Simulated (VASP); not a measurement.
Results of a VASP single-point calculation on RbCdF$_{3}$ (cubic perovskite)

POSCAR

```
Rb Cd F
 1.0000000000000000
     4.4145909190513093    0.0000000000000000    0.0000000000000000
     0.0000000000000000    4.4145909190513093    0.0000000000000000
     0.0000000000000000    0.0000000000000000    4.4145909190513093
 Rb  Cd  F
   1   1   3
Cartesian
  0.0000000000000000  0.0000000000000000 -0.0000000000000000
  2.2072954595256546  2.2072954595256546  2.2072954595256546
  2.2072954595256546  2.2072954595256546  0.0000000000000000
  2.2072954595256546  0.0000000000000000  2.2072954595256546
  0.0000000000000000  2.2072954595256546  2.2072954595256546
```

- gap between bands v and c: 3.20 eV
- least direct gap: 4.76 eV

Band v is the last that the valence electrons fill when counted band by band, and c is the next. Levels in eV from the top of v:

```
point    v−1      v     c   c+1
    Γ  -1.56  -1.56  3.20  8.14
    X  -1.48  -1.48  5.74  7.23
    M  -1.31   0.00  6.85  9.16
    R   0.00   0.00  7.64  7.64
```

Problem. Which of these levels of theory gave these results?
A. HSE06
B. LDA
C. PBE0
D. PBE with spin–orbit coupling
E. r²SCAN
F. PBEsol
G. PBE

Solution. G.

The INCAR was:

```
LASPH = .TRUE.
NBANDS = 29
LCHARG = .FALSE.
IBRION = -1
LREAL = .FALSE.
NSW = 0
PREC = Accurate
SIGMA = 0.02
NELM = 120
EDIFF = 1E-7
ENCUT = 520
ISMEAR = -1
GGA = PE
ISIF = 2
LWAVE = .FALSE.
```

The PBE single point behind this (5 atoms in its input) needed 40 s on one MPI rank of Intel Xeon Platinum 8488C. The command was `mpirun -np 1 vasp_std`. The host was shared, so the time is rough.
